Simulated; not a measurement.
All numbers below come from an electronic-structure code, DFT PBE, scalar-relativistic, plane waves, PAW. All cells share a 420 eV cutoff and Γ-centred k meshes spaced at most about 0.3 Å⁻¹ (about 0.25 or finer for metals, 2π included). No spin polarisation.

All energies are static (0 K, no zero-point motion).

Two relaxed structures of Si4NiPt3:

A.

```xyz
8
Lattice="4.7847 0.0000 0.0000 0.0000 4.7847 0.0000 0.0000 0.0000 4.9429" Properties=species:S:1:pos:R:3 pbc="T T T"
Si    0.0000    0.0000    0.7243
Si    2.3923    2.3923    0.8422
Si    2.3923    0.0000    4.1266
Si    0.0000    2.3923    4.1266
Ni    0.0000    0.0000    3.3285
Pt    2.3923    2.3923    3.3637
Pt    2.3923    0.0000    1.6299
Pt    0.0000    2.3923    1.6299
```

B.

```xyz
8
Lattice="3.4943 2.0175 2.7328 -3.4943 2.0175 2.7328 0.0000 -4.0349 2.7328" Properties=species:S:1:pos:R:3 pbc="T T T"
Si   -1.2022   -1.1875    5.0574
Si   -0.4273    1.6348    5.0574
Si    0.0000    0.0000    1.3231
Si    1.6295   -0.4474    5.0574
Ni    0.0000    0.0000    6.7125
Pt    1.3672    1.1893    3.1951
Pt    0.3464   -1.7786    3.1951
Pt   -1.7135    0.5894    3.1951
```

Question: Which form is favoured at zero pressure, and by what margin per atom?

Answer: A is lower, by 144 meV/atom. A has space group P4mm (No. 99), 14.1 Å³/atom and no gap on its mesh; B has space group R3 (No. 146), 14.4 Å³/atom and no gap. Counting Si atoms around Ni and Pt (those within 1.25 times the shortest such distance or 1.15 times the sum of covalent radii; a plus sign parts nearer from farther groups), A has Ni 6, Pt 6 and B has Ni 3+4, Pt 6. In A, Si on a site of symmetry 4mm has 1 Ni at 2.34 Å, 4 Pt at 2.56 Å, 1 Ni at 2.60 Å and 4 Si at 2.85 Å; Ni is surrounded by 1 Si at 2.34 Å, 5 Si at 2.52–2.60 Å and 4 Pt at 2.93 Å; Pt on a site of symmetry 4mm is surrounded by 6 Si at 2.42–2.52 Å; 3 more sites not described. In B, Si on a site of symmetry 1 is surrounded by 1 Ni at 2.37 Å, 4 Pt at 2.47–2.62 Å, 1 Ni at 2.67 Å and 5 Si at 2.93–3.09 Å; Ni has 3 Si at 2.37 Å, 3 Si at 2.67 Å and 1 Si at 2.81 Å; around Pt lie 6 Si at 2.44–2.62 Å; 1 more site not described. Both come from invented guesses. Shaken at random and relaxed again, A came back.

Spin–orbit coupling, which can matter for Pt, is left out. Cells without such a test can be saddle points.
